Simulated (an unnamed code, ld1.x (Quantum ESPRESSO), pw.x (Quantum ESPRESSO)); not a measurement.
silver (Ag): does the TM potential hold in the solid?

| Quantity | Value |
| --- | --- |
| Element | Ag (Z = 47) |
| Generator | ld1.x (Quantum ESPRESSO) 7.5 |
| Type | norm-conserving Troullier–Martins (Kleinman–Bylander form) |
| Functional | PBE |
| Relativity | scalar-relativistic |
| Frozen core | [Kr] |
| Valence charge | 11 |
| Reference configuration | 4d10 5s1 5p0 |
| Partial waves | 5s (bound): rc 1.95 bohr; 4d (bound): rc 1.95 bohr; 5p (bound, empty): rc 3.65 bohr |
| Local potential | the p channel |
| Core correction | a·sin(br)/r model core inside 1.05 bohr |

Atomic tests: cutoffs needed: 55 Ry and 90 Ry (the cutoffs (Ry, on a coarse ladder) from which the occupation-weighted sum of valence levels, in a spherical-Bessel basis at the reference potential, stays within 10 and 1 mRy of its value at 400 Ry); ghost test: no extra level below or beside the all-electron valence levels (s, d, p, f tested) (spherical-Bessel basis up to 400 Ry, 20 bohr box); configuration tests: 2 of 7 tests not solved or not reliable.

Crystal test: fcc Ag in pw.x 7.5, no spin, 14³ k-points, Fermi–Dirac smearing 0.01 Ry, cutoffs 110/440 Ry. The reference is all-electron LAPW (unnamed code) with the same functional, mesh and smearing; V0 and B0 come from Birch–Murnaghan fits to the pressures at five volumes. Errors are pseudo minus all-electron; Δ is the rms difference of the E(V) curves that follow from these fits, minima aligned, over ±6 % about the mean V0. Mesh and smearing are coarse, so the numbers serve the comparison and aren't converged zero-temperature values; the lattice is a test structure that the element need not adopt.

```
V (Å³/atom)  P all-electron (GPa)  P pseudo (GPa)
     16.982                  5.22            8.07
     17.429                  2.32            4.80
     17.876                 -0.12            2.06
     18.323                 -2.19           -0.27
     18.770                 -3.93           -2.23
```

All-electron: a0 = 4.149 Å (V0 = 17.85 Å³/atom), B0 = 90.5 GPa.

Pseudopotential: mean pressure error (GPa): +2.23; a0 (Å): 4.181; a0 error (%): +0.77; B0 error (%): -1.6; Δ (meV/atom): 8.3. The largest radius (3.65 bohr) exceeds half the bond length (2.77 bohr), so the spheres overlap, which is one possible source of error among others. This is a poor potential for the solid. Atomic configuration tests: 2 of 7 tests not solved or not reliable. The logarithmic derivative shows an extra or strongly shifted pseudo pole above the reference energy (s near 0.72 Ry).

Question: At the middle volume, how do free energy and pressure move when the wave cutoff is lowered (ecutrho kept at four times it)?

Answer:

```
cutoff (Ry)  shift of F (meV/atom)  shift of P (GPa)
         50                 +307.7            -24.81
         66                  +20.9             +0.01
         88                   +8.9             -0.16
```

The run at the middle volume (104 k-points, 7 iterations) took about 36 s on one core of a shared host (Neoverse-V1, 32 threads, 247 GiB, load 16).
